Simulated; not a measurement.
Level of theory: DFT PBE, scalar-relativistic, plane waves, PAW. All cells share a 420 eV cutoff and Γ-centred k meshes spaced at most about 0.3 Å⁻¹ (about 0.25 or finer for metals, 2π included). Spin is collinear in cells that carry moments; the others ran without spin or lost their moments.

Temperature and zero-point effects are left out.

Compare these two cells of HfZrS₃, each relaxed at this level.

A. (no moments) Space group Pm-3m (No. 221), cubic, a = 4.866 Å. Zr is surrounded by 6 S at 2.43 Å; Hf has 12 S at 3.44 Å; S has 2 Zr at 2.43 Å, 4 Hf at 3.44 Å and 8 S at 3.44 Å.

B. (parallel moments up to 1.4 μB) Space group Pm-3m (No. 221), cubic, a = 4.860 Å. Around Hf lie 6 S at 2.43 Å; around Zr lie 12 S at 3.44 Å; around S lie 2 Hf at 2.43 Å, 4 Zr at 3.44 Å and 8 S at 3.44 Å.

**Question.** Which arrangement of the elements on these sites is preferred, and by what margin?

**Answer.** B is lower, by 233 meV/atom. The two share one framework of sites and differ in which element sits where. A has the cubic perovskite type, space group Pm-3m (No. 221), 23.0 Å³/atom and no gap on its mesh; B has the cubic perovskite type, space group Pm-3m (No. 221), 23.0 Å³/atom and no gap. Counting S atoms around Hf and Zr (those within 1.25 times the shortest such distance or 1.15 times the sum of covalent radii; the shortest distance is added where it is long for a bond), A has Hf 12 from 3.4 Å, Zr 6 and B has Hf 6, Zr 12 from 3.4 Å. Their magnetic states differ too, which can make part of the margin. Both come from invented guesses. The lowest form computed isn't among them: it has space group R3m (No. 160), 27.0 Å³/atom and lies 0.42 eV/atom below the best shown.

These runs have no spin–orbit coupling, which can matter for Hf. Another magnetic order may lie lower.
